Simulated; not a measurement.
Crystal: TiP.

```
Ti P
1.0
     0.00000    2.77530    2.77530
     2.77530    0.00000    2.77530
     2.77530    2.77530    0.00000
Ti P
1 1
Direct
  0.50000 0.50000 0.50000
  0.25000 0.25000 0.25000
```

The cell was built by a generator and needn't be a form met in nature.

* Program: an electronic-structure code
* Task: relaxation of cell and atoms
* Functional: HF
* Potentials or basis: built-in PAW
* Cutoff: 420 eV (not typed: the program's choice for these potentials)
* k mesh: 4 × 4 × 4
* Occupations: fermi-dirac, width 0.05 eV
* Spin: no spin polarisation

At the start: volume 21.38 Å³/atom.

Q: How do energy, volume and symmetry change on relaxing?

A: It ends after 4 steps and the volume is 22.14 Å³/atom (+3.6 %); space group F-43m (No. 216, to 0.05 Å).

Step by step:
```csv
step,energy change (eV),largest force (eV/Å),volume (Å³)
1,0.0000,0.0000,42.75
2,-0.0164,0.0000,44.40
3,-0.0167,0.0000,44.28
4,-0.0179,0.0000,44.28
```

Final structure:
```
Ti P
1.0
     0.00000    2.80797    2.80797
     2.80797    0.00000    2.80797
     2.80797    2.80797    0.00000
Ti P
1 1
Direct
  0.50000 0.50000 0.50000
  0.25000 0.25000 0.25000
```

Caveat: the k mesh is coarse (spacing up to 0.49 Å⁻¹), so the values aren't converged, least of all with exact exchange; the plane-wave basis is chosen anew once the cell has moved, so the energies of steps on either side of that aren't comparable; the PAW data sets come from PBE, with cores solved anew for the run's functional, which leaves a small shift of forces and pressure.

The HF cell relaxation behind this (2 atoms in its input) took 20 s (wall time) on one NVIDIA H100 GPU, with 2 threads of AMD EPYC 7R13 (Zen 3). The host was shared, so the time is rough. The program was a development build.
